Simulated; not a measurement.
Steps from a short run of molecular dynamics on a 2×2×1 supercell (16 atoms) of CuGaSe2 (ordering on rocksalt), relaxed with r2SCAN; forces from r2SCAN in a PAW code, 2×2×4 mesh, Fermi-Dirac smearing of 0.112 eV, constant energy and volume (NVE), started at 1300 K. Computed, non-magnetic; the trajectory is short and the cell small, so nothing here is a converged average. The structure comes from a prototype and may be hypothetical.

Cell vectors in Å:
```
7.4591 0.0000 0.0000
0.0000 7.4591 0.0000
0.0000 0.0000 5.2546
```

**Question.** At 6 fs the positions in Å are
```
Cu  -0.028  -0.030   0.026
Se  -0.008  -0.007   2.594
Ga   1.904   1.869   2.636
Se   1.900   1.872  -0.032
Cu  -0.012   3.719   0.014
Se  -0.002   3.709   2.638
Ga   1.866   5.590   2.639
Se   1.808   5.628   0.007
Cu   3.759  -0.003   0.020
Se   3.751  -0.011   2.668
Ga   5.581   1.848   2.624
Se   5.571   1.869  -0.030
Cu   3.717   3.702   0.028
Se   3.734   3.751   2.617
Ga   5.591   5.620   2.596
Se   5.621   5.616  -0.010
```
What are the forces, and how far does the free energy (smearing included) lie above that of step 0, with the atoms on their sites?

**Answer.** 2.9 meV an atom; forces in eV/Å:
```
Cu   0.074   0.141  -0.124
Se   0.073   0.074   0.104
Ga  -0.163   0.011  -0.086
Se  -0.101  -0.024   0.255
Cu   0.044   0.003  -0.042
Se  -0.031   0.056  -0.050
Ga  -0.069  -0.034  -0.003
Se   0.170  -0.082   0.006
Cu  -0.098  -0.017  -0.018
Se  -0.129  -0.002  -0.175
Ga   0.107   0.086  -0.050
Se   0.142   0.005   0.225
Cu   0.016   0.115  -0.092
Se   0.049  -0.048  -0.007
Ga   0.131  -0.147   0.030
Se  -0.214  -0.139   0.027
```

**Question.** At 12 fs the positions in Å are
```
Cu  -0.055  -0.059   0.052
Se  -0.015  -0.014   2.562
Ga   1.942   1.873   2.644
Se   1.936   1.879  -0.064
Cu  -0.024   3.709   0.028
Se  -0.005   3.688   2.648
Ga   1.867   5.585   2.651
Se   1.753   5.661   0.013
Cu   3.787  -0.007   0.040
Se   3.772  -0.023   2.707
Ga   5.569   1.832   2.621
Se   5.548   1.874  -0.059
Cu   3.704   3.675   0.056
Se   3.738   3.773   2.606
Ga   5.589   5.646   2.565
Se   5.646   5.637  -0.020
```
What are the forces, and how far does the free energy (smearing included) lie above that of step 0, with the atoms on their sites?

**Answer.** 11.7 meV an atom; forces in eV/Å:
```
Cu   0.141   0.332  -0.257
Se   0.140   0.155   0.240
Ga  -0.311   0.032  -0.183
Se  -0.208  -0.058   0.509
Cu   0.082   0.007  -0.082
Se  -0.045   0.115  -0.099
Ga  -0.130  -0.065  -0.003
Se   0.352  -0.195  -0.004
Cu  -0.195  -0.031  -0.033
Se  -0.284  -0.007  -0.343
Ga   0.216   0.176  -0.102
Se   0.297   0.023   0.446
Cu   0.052   0.213  -0.174
Se   0.096  -0.087  -0.017
Ga   0.248  -0.305   0.057
Se  -0.453  -0.304   0.046
```

**Question.** At 18 fs positions (Å), velocities (Å/fs) and forces (eV/Å) are
```
Cu -0.0822 -0.0864  0.0762   -0.0044 -0.0043  0.0039    0.2049  0.5822 -0.4015
Se -0.0215 -0.0200  2.5302   -0.0010 -0.0009 -0.0051    0.2028  0.2490  0.4179
Ga  1.9783  1.8768  2.6510    0.0059  0.0007  0.0011   -0.4388  0.0565 -0.2907
Se  1.9699  1.8859 -0.0929    0.0056  0.0011 -0.0046   -0.3333 -0.1106  0.7508
Cu -0.0360  3.6993  0.0409   -0.0019 -0.0017  0.0022    0.1127  0.0102 -0.1181
Se -0.0073  3.6680  2.6573   -0.0005 -0.0033  0.0016   -0.0430  0.1756 -0.1472
Ga  1.8670  5.5801  2.6629    0.0000 -0.0009  0.0020   -0.1815 -0.0908  0.0012
Se  1.6986  5.6926  0.0198   -0.0088  0.0052  0.0011    0.5613 -0.3505 -0.0287
Cu  3.8148 -0.0100  0.0593    0.0045 -0.0006  0.0032   -0.2878 -0.0424 -0.0449
Se  3.7909 -0.0338  2.7451    0.0031 -0.0019  0.0062   -0.4514 -0.0131 -0.5003
Ga  5.5574  1.8162  2.6179   -0.0018 -0.0025 -0.0007    0.3220  0.2642 -0.1548
Se  5.5270  1.8780 -0.0862   -0.0034  0.0008 -0.0043    0.4632  0.0541  0.6516
Cu  3.6920  3.6496  0.0824   -0.0020 -0.0041  0.0043    0.1080  0.3064 -0.2435
Se  3.7430  3.7940  2.5949    0.0009  0.0035 -0.0018    0.1370 -0.1179 -0.0230
Ga  5.5881  5.6696  2.5345    0.0000  0.0038 -0.0051    0.3465 -0.4678  0.0823
Se  5.6694  5.6574 -0.0294    0.0037  0.0032 -0.0016   -0.7226 -0.5051  0.0492
```
Where are the atoms one step (3 fs) later, and what forces do they feel?

**Answer.**
```
Cu -0.0952 -0.0990  0.0876    0.2350  0.7296 -0.4782
Se -0.0245 -0.0227  2.5151    0.2328  0.2998  0.5228
Ga  1.9958  1.8790  2.6541   -0.4948  0.0689 -0.3467
Se  1.9865  1.8891 -0.1063   -0.4040 -0.1451  0.8629
Cu -0.0415  3.6942  0.0473    0.1255  0.0112 -0.1340
Se -0.0087  3.6583  2.6619   -0.0365  0.2069 -0.1703
Ga  1.8668  5.5775  2.6688   -0.2033 -0.1015  0.0043
Se  1.6724  5.7081  0.0230    0.6769 -0.4434 -0.0469
Cu  3.8280 -0.0119  0.0690   -0.3307 -0.0474 -0.0496
Se  3.8000 -0.0395  2.7633   -0.5347 -0.0156 -0.5724
Ga  5.5522  1.8090  2.6158    0.3709  0.3052 -0.1800
Se  5.5171  1.8804 -0.0987    0.5476  0.0729  0.7453
Cu  3.6861  3.6374  0.0953    0.1429  0.3541 -0.2727
Se  3.7457  3.8044  2.5895    0.1539 -0.1305 -0.0225
Ga  5.5882  5.6807  2.5193    0.3865 -0.5471  0.0946
Se  5.6800  5.6665 -0.0342   -0.8676 -0.6180  0.0433
```
The temperature goes from 1086.2 to 1012.9 K.

**Question.** At 24 fs the positions in Å are
```
Cu  -0.108  -0.111   0.098
Se  -0.027  -0.025   2.501
Ga   2.013   1.881   2.657
Se   2.003   1.892  -0.119
Cu  -0.047   3.689   0.053
Se  -0.010   3.649   2.666
Ga   1.866   5.575   2.675
Se   1.647   5.723   0.026
Cu   3.841  -0.014   0.079
Se   3.808  -0.045   2.781
Ga   5.548   1.802   2.614
Se   5.508   1.883  -0.110
Cu   3.680   3.626   0.108
Se   3.748   3.815   2.584
Ga   5.589   5.691   2.504
Se   5.690   5.675  -0.039
```
What are the forces, and how far does the free energy (smearing included) lie above that of step 0, with the atoms on their sites?

**Answer.** 44.7 meV an atom; forces in eV/Å:
```
Cu   0.262   0.888  -0.557
Se   0.262   0.352   0.637
Ga  -0.545   0.080  -0.402
Se  -0.480  -0.184   0.966
Cu   0.137   0.012  -0.149
Se  -0.027   0.238  -0.193
Ga  -0.222  -0.110   0.008
Se   0.799  -0.545  -0.068
Cu  -0.371  -0.052  -0.054
Se  -0.615  -0.018  -0.639
Ga   0.416   0.343  -0.204
Se   0.631   0.093   0.831
Cu   0.182   0.403  -0.298
Se   0.168  -0.142  -0.019
Ga   0.420  -0.623   0.107
Se  -1.016  -0.737   0.032
```

**Question.** At 30 fs positions (Å), velocities (Å/fs) and forces (eV/Å) are
```
Cu -0.1321 -0.1298  0.1173   -0.0039 -0.0027  0.0029    0.3046  1.2230 -0.7144
Se -0.0319 -0.0285  2.4737   -0.0007 -0.0004 -0.0042    0.3147  0.4542  0.8853
Ga  2.0443  1.8861  2.6604    0.0050  0.0008  0.0004   -0.6265  0.0994 -0.5066
Se  2.0334  1.8977 -0.1403    0.0049  0.0008 -0.0032   -0.6414 -0.2732  1.1382
Cu -0.0572  3.6793  0.0653   -0.0016 -0.0017  0.0019    0.1550  0.0120 -0.1736
Se -0.0130  3.6304  2.6744   -0.0005 -0.0029  0.0013   -0.0005  0.3008 -0.2334
Ga  1.8646  5.5687  2.6867   -0.0004 -0.0011  0.0020   -0.2511 -0.1209  0.0162
Se  1.5989  5.7511  0.0323   -0.0077  0.0044  0.0010    1.0525 -0.7632 -0.1181
Cu  3.8647 -0.0177  0.0977    0.0038 -0.0007  0.0032   -0.4421 -0.0578 -0.0612
Se  3.8231 -0.0566  2.8139    0.0022 -0.0019  0.0052   -0.7541 -0.0194 -0.7572
Ga  5.5398  1.7897  2.6082   -0.0011 -0.0019 -0.0010    0.4884  0.4062 -0.2431
Se  5.4912  1.8879 -0.1310   -0.0025  0.0009 -0.0031    0.7897  0.1351  0.9765
Cu  3.6696  3.6038  0.1315   -0.0017 -0.0034  0.0038    0.2683  0.5021 -0.3387
Se  3.7547  3.8347  2.5730    0.0011  0.0033 -0.0018    0.1869 -0.1617  0.0018
Ga  5.5915  5.7095  2.4744    0.0006  0.0028 -0.0049    0.4628 -0.7565  0.1345
Se  5.7053  5.6894 -0.0482    0.0022  0.0021 -0.0015   -1.3074 -0.9801 -0.0061
```
Where are the atoms one step (3 fs) later, and what forces do they feel?

**Answer.**
```
Cu -0.1436 -0.1371  0.1254    0.3156  1.3857 -0.7911
Se -0.0337 -0.0295  2.4617    0.3382  0.5013  1.0122
Ga  2.0589  1.8887  2.6614   -0.6575  0.1060 -0.5512
Se  2.0477  1.9001 -0.1493   -0.7240 -0.3209  1.2026
Cu -0.0620  3.6743  0.0709    0.1627  0.0120 -0.1843
Se -0.0145  3.6218  2.6781    0.0154  0.3315 -0.2514
Ga  1.8632  5.5654  2.6927   -0.2607 -0.1227  0.0203
Se  1.5765  5.7640  0.0352    1.1773 -0.8742 -0.1444
Cu  3.8758 -0.0199  0.1071   -0.4726 -0.0592 -0.0651
Se  3.8293 -0.0623  2.8292   -0.8095 -0.0188 -0.8078
Ga  5.5368  1.7842  2.6051    0.5145  0.4299 -0.2575
Se  5.4842  1.8907 -0.1397    0.8621  0.1547  1.0337
Cu  3.6648  3.5939  0.1426    0.3139  0.5519 -0.3546
Se  3.7581  3.8444  2.5674    0.1912 -0.1714  0.0196
Ga  5.5938  5.7174  2.4598    0.4726 -0.8110  0.1499
Se  5.7111  5.6951 -0.0528   -1.4392 -1.0947 -0.0307
```
The temperature goes from 755.3 to 665.5 K.

**Question.** At 36 fs positions (Å), velocities (Å/fs) and forces (eV/Å) are
```
Cu -0.1546 -0.1424  0.1324   -0.0036 -0.0014  0.0021    0.3177  1.5349 -0.8643
Se -0.0352 -0.0300  2.4508   -0.0004 -0.0001 -0.0034    0.3590  0.5431  1.1354
Ga  2.0728  1.8914  2.6616    0.0045  0.0009  0.0000   -0.6820  0.1102 -0.5884
Se  2.0613  1.9021 -0.1569    0.0044  0.0006 -0.0023   -0.8050 -0.3692  1.2509
Cu -0.0666  3.6694  0.0762   -0.0015 -0.0016  0.0017    0.1697  0.0123 -0.1940
Se -0.0159  3.6135  2.6815   -0.0005 -0.0027  0.0011    0.0326  0.3617 -0.2675
Ga  1.8615  5.5621  2.6987   -0.0006 -0.0012  0.0020   -0.2671 -0.1219  0.0240
Se  1.5554  5.7759  0.0380   -0.0068  0.0038  0.0009    1.2948 -0.9813 -0.1702
Cu  3.8863 -0.0221  0.1164    0.0034 -0.0007  0.0031   -0.4997 -0.0592 -0.0695
Se  3.8346 -0.0681  2.8436    0.0016 -0.0019  0.0046   -0.8532 -0.0166 -0.8530
Ga  5.5344  1.7792  2.6017   -0.0007 -0.0016 -0.0012    0.5326  0.4478 -0.2674
Se  5.4781  1.8937 -0.1473   -0.0019  0.0010 -0.0023    0.9282  0.1717  1.0799
Cu  3.6604  3.5848  0.1533   -0.0014 -0.0029  0.0035    0.3592  0.6008 -0.3687
Se  3.7617  3.8540  2.5619    0.0012  0.0032 -0.0018    0.1919 -0.1816  0.0428
Ga  5.5966  5.7242  2.4453    0.0010  0.0021 -0.0048    0.4750 -0.8553  0.1668
Se  5.7153  5.6996 -0.0575    0.0011  0.0013 -0.0016   -1.5538 -1.1973 -0.0567
```
Where are the atoms one step (3 fs) later, and what forces do they feel?

**Answer.**
```
Cu -0.1653 -0.1457  0.1382    0.3100  1.6624 -0.9322
Se -0.0362 -0.0298  2.4411    0.3766  0.5780  1.2501
Ga  2.0858  1.8942  2.6611   -0.7002  0.1118 -0.6168
Se  2.0739  1.9036 -0.1632   -0.8824 -0.4165  1.2824
Cu -0.0710  3.6645  0.0812    0.1764  0.0133 -0.2029
Se -0.0173  3.6056  2.6847    0.0508  0.3914 -0.2812
Ga  1.8595  5.5585  2.7047   -0.2703 -0.1188  0.0270
Se  1.5358  5.7867  0.0405    1.3998 -1.0808 -0.1939
Cu  3.8960 -0.0243  0.1257   -0.5233 -0.0575 -0.0747
Se  3.8389 -0.0738  2.8571   -0.8839 -0.0126 -0.8934
Ga  5.5327  1.7749  2.5979    0.5423  0.4593 -0.2724
Se  5.4731  1.8968 -0.1537    0.9874  0.1847  1.1148
Cu  3.6565  3.5765  0.1635    0.4028  0.6481 -0.3821
Se  3.7655  3.8634  2.5565    0.1887 -0.1927  0.0719
Ga  5.6000  5.7299  2.4311    0.4706 -0.8879  0.1854
Se  5.7178  5.7027 -0.0622   -1.6453 -1.2823 -0.0819
```
The temperature goes from 579.1 to 499.2 K.

Timing: the r2SCAN dynamics run behind this (16 atoms in its input) was stopped at its time limit after 7.6 min of wall time on 4 threads of Arm Neoverse V1, with a peak memory of 2.3 GiB. Command: `dft run input.yaml --threads 4 --pin off --max-ram 3686MiB --backend cpu --events-out ev --progress --plain --runs-dir out`. The host was shared with other jobs. The program was a development build.
